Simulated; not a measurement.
## One input, then a changed one: SbRh (rocksalt type)

First run: DFT, PBE, PAW with the program's default frozen-core files, scalar-relativistic.

Command: `dft run input.yaml --threads 1 --pin off --max-ram 2048MiB --backend cpu --events-out ev --progress --plain --runs-dir out` It took 4.1 s on 1 thread of Arm Neoverse V1 (shared host), peak memory 0.34 GiB.

```yaml
crystal:
  lattice:
    - [0.0, 2.2868446992, 2.2868446992]
    - [2.2868446992, 0.0, 2.2868446992]
    - [2.2868446992, 2.2868446992, 0.0]
  atoms:
    - { symbol: Rh, position: [0.0, 0.0, 0.0] }
    - { symbol: Sb, position: [0.5, 0.5, 0.5] }
kpoints:
  mp_grid: { grid: [14, 14, 14] }
scf:
  occupations: { method: fermi_dirac, width: 0.05 }
hamiltonian:
  xc: pbe
  pseudopotentials: { kind: paw }
output:
  forces: true
  stress: true
  eigenvalues: true
  populations: true
  write_density: true
  write_potential: true
  elf: true
  volumetric_format: npy
```

The cell comes from a relaxation on PAW files under the same functional, begun from a prototype that needn't be the stable phase.

This run: volume at 0.6 of the series' base cell.

It converges in 6 SCF iterations at a pressure of 223.5 GPa, cutoff 420 eV.

The input is then changed:

```diff
 scf:
-  occupations: { method: fermi_dirac, width: 0.05 }
+  occupations: { method: fermi_dirac, width: 0.2 }
+  initial_density: { chi_scale: 0.0 }
 hamiltonian:
   populations: true
-  write_density: true
-  write_potential: true
-  elf: true
-  volumetric_format: npy
```

Q: Predict the outcome of the changed run.

A: It converges in 7 SCF iterations at a pressure of 223.9 GPa, cutoff 420 eV, free energy -21.9 meV/atom against the first run's. More than one line changes, and not each need have an effect. Some of the changed settings are coarser than converged work would use.
